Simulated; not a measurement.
## Relaxing manganese (dhcp)

Level of theory: DFT, RPBE, plane waves (420 eV) with PAW, scalar-relativistic. (PAW data from PBE, frozen cores regenerated.)

k-point mesh 14×14×4, Fermi-Dirac smearing 0.05 eV, starting moments 3.00 ×2, -3.00 ×2 μB. Cell and atoms relax.

Starting structure:

```yaml
crystal:
  lattice:
    - [2.5517868831, 0.0, 0.0]
    - [-1.2758934415, 2.2099122658, 0.0]
    - [0.0, 0.0, 8.3341359602]
  atoms:
    - { symbol: Mn, position: [0.0, 0.0, 0.0], spin: 3.0 }
    - { symbol: Mn, position: [0.0, 0.0, 0.5], spin: 3.0 }
    - { symbol: Mn, position: [0.3333333333, 0.6666666667, 0.25], spin: -3.0 }
    - { symbol: Mn, position: [0.6666666667, 0.3333333333, 0.75], spin: -3.0 }
hamiltonian:
  xc: rpbe
  pseudopotentials:
    kind: paw
    paw:
      Mn: "pseudopotentials/Mn.paw"
basis:
  ecutwfc: 420
  fft_grid_basis: typed
kpoints:
  mp_grid: { grid: [14, 14, 4], shift: [0, 0, 0] }
magnetization:
  spin_polarized: true
scf:
  occupations: { method: fermi_dirac, width: 0.05 }
relax:
  max_steps: 60
  f_tol: 0.01
  cell: {}
output:
  write_density: true
  write_potential: true
  elf: true
  volumetric_format: npy
```

Problem. The pressure at the start is -7.5 GPa. By how much does the volume change?

Solution. From 11.75 to 11.10 Å³ per atom, -5.5 %. The final cell has a = 2.508 Å, c = 8.148 Å (c/a = 3.249).

Problem. How much energy does the relaxation gain?

Solution. 16.9 meV per atom.

Path of the relaxation (the plane waves are chosen anew near the end, which can shift the energy a little):

```tsv
step	E − E(final) (meV/atom)	V (Å³/atom)	P (GPa)	max force (eV/Å)
0	16.94	11.750	-7.54	0.000
1	5.12	11.445	-4.59	0.000
2	0.13	10.996	1.67	0.000
3	-0.33	11.112	-0.21	0.000
4	-0.35	11.099	0.00	0.000
5	0.00	11.099	0.02	0.000
```

Problem. Which magnetic state does it end in?

Solution. ferrimagnetic, largest moment 0.90 μB in the atomic sphere; moments 0.90 ×2, -0.80 ×2 μB.

The RPBE relaxation behind this (4 atoms in its input) took 73 s (wall time) on 2 threads (processor not recorded). The program was a development build.
